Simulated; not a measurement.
Method: DFT PBE, scalar-relativistic, plane waves, PAW. Settings: cutoff 420 eV, Γ-centred meshes spaced at most about 0.3 Å⁻¹ (2π included), Gaussian smearing. No spin polarisation.

The zero of energy is the elements' standard structures at the same level (O₂ as a molecule); no fitted shifts are applied.

Temperature and zero-point effects are left out. The comparison covers the computed candidates alone. Kohn–Sham gaps at this level usually fall short of measured ones.

A search for Si3GeO8 gave 4 distinct relaxed structures. Coordination counts O atoms around Ge and Si (those within 1.25 times the shortest such distance or 1.15 times the sum of covalent radii). Cells relaxed within their symmetry can be saddle points.

Question: Which structure of Si3GeO8 came out lowest?

Answer: The one with space group P-4 (No. 81), reached from: a relaxed cell, shaken at random and relaxed again. It has a = 5.016 Å, c = 7.474 Å, 15.7 Å³/atom, a gap of 5.03 eV on the mesh. Si on a site of symmetry -4 is surrounded by 4 O at 1.63 Å; Si on a site of symmetry 2 is surrounded by 4 O at 1.63 Å; Ge has 4 O at 1.75 Å; O on its first site is surrounded by 2 Si at 1.63 Å; 1 more site not described. Its energy over the elements is −2.476 eV/atom. Whether it is stable depends on the other phases of the system, which aren't compared here. An observed structure of this formula, if there is one, may be missing.

```
CELL_PARAMETERS angstrom
5.01568 0.00000 0.00000
0.00000 5.01568 0.00000
0.00000 0.00000 7.47366
ATOMIC_POSITIONS crystal
Si 0.00000 0.00000 0.50000
Si 0.50000 0.00000 0.74230
Si 0.00000 0.50000 0.25771
Ge 0.50000 0.50000 0.00000
O 0.74913 0.89618 0.62046
O 0.24106 0.38038 0.13490
O 0.61962 0.24106 0.86510
O 0.10382 0.74913 0.37954
O 0.38038 0.75894 0.86510
O 0.89618 0.25087 0.37954
O 0.25087 0.10382 0.62046
O 0.75894 0.61962 0.13490
```

Question: How much higher is the P-4m2 structure with 18.2 Å³/atom and coordination Si 4, Ge 4 (reached from: Si/Ge ordered on a cell of SiO2)?

Answer: 41 meV/atom. Its gap on the mesh is 4.61 eV.

Question: How much higher is the R-3 structure with 7.9 Å³/atom and coordination Si 6, Ge 6 (reached from: Si and Ge ordered on pyrite sites)?

Answer: 0.47 eV/atom. Its gap on the mesh is 2.49 eV.

Some candidate types were left out of the draw beforehand, so a known form may be missing.
